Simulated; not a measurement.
# IrO2 at a changed volume — 193Ir nuclear quadrupole resonance

Cell: a COD entry, relaxed with PBE at fixed cell and then changed (volume scaled by 0.96, ions relaxed).

```cif
data_IrO2
_symmetry_space_group_name_H-M 'P4_2/mnm'
_symmetry_Int_Tables_number 136
_cell_length_a 4.4382
_cell_length_b 4.4382
_cell_length_c 3.1035
_cell_angle_alpha 90.000
_cell_angle_beta 90.000
_cell_angle_gamma 90.000
loop_
_atom_site_label
_atom_site_type_symbol
_atom_site_symmetry_multiplicity
_atom_site_Wyckoff_symbol
_atom_site_fract_x
_atom_site_fract_y
_atom_site_fract_z
Ir Ir 2 a 0.0000 0.0000 0.0000
O O 4 f 0.3077 0.3077 0.0000
```

One atom of each set is listed.

The numbers come from a DFT calculation (PBE, plane waves and PAW, scalar-relativistic, collinear spin, 420 eV cutoff, Γ-centred 10×10×15 k-points, Fermi–Dirac smearing 0.05 eV). Start moments as typed (μB): 1 on each Ir, none on the rest.

193Ir: I = 3/2, Q = 751.0 mb (year-2017 value). Static lattice, zero field.

Q: Predict the zero-field 193Ir lines of each site.

A: For I = 3/2 there is one line, ν = (|C_Q|/2)(1 + η²/3)^½.

```
site  atoms  V_zz (10²¹ V/m²)  C_Q (MHz)     η  line frequencies (MHz)
  Ir      2            -13.59       -247  0.75                   134.6
```

Q: And for Ir-191 (I = 3/2, Q = 816.0 mb) on Ir?

A: C_Q scales with Q to -268 MHz, with lines at 146.3 MHz.

With no gap above 0.1 eV, as in a metal, the gradients can converge slowly in k. Spin–orbit coupling is left out, which by the program's warning shifts gradients at and beside heavy atoms such as Ir by some per cent, and by up to a factor of two. Semilocal functionals can leave a metal where correlation in the d or f shell opens a gap in the real compound, and that would change the values at and beside Ir. At this changed cell the PBE pressure is 21 GPa. The start moments die out, and the run ends without spin.

The relaxation (2 steps) took 43 s of wall time (42 s of CPU time) and 0.94 GiB at its peak, on 1 thread of Intel Xeon 6975P-C (Granite Rapids) (x86_64; 16 cores open to the job, memory cap 3.0 GiB, no GPU), a shared host with a load of 0.1 a core.
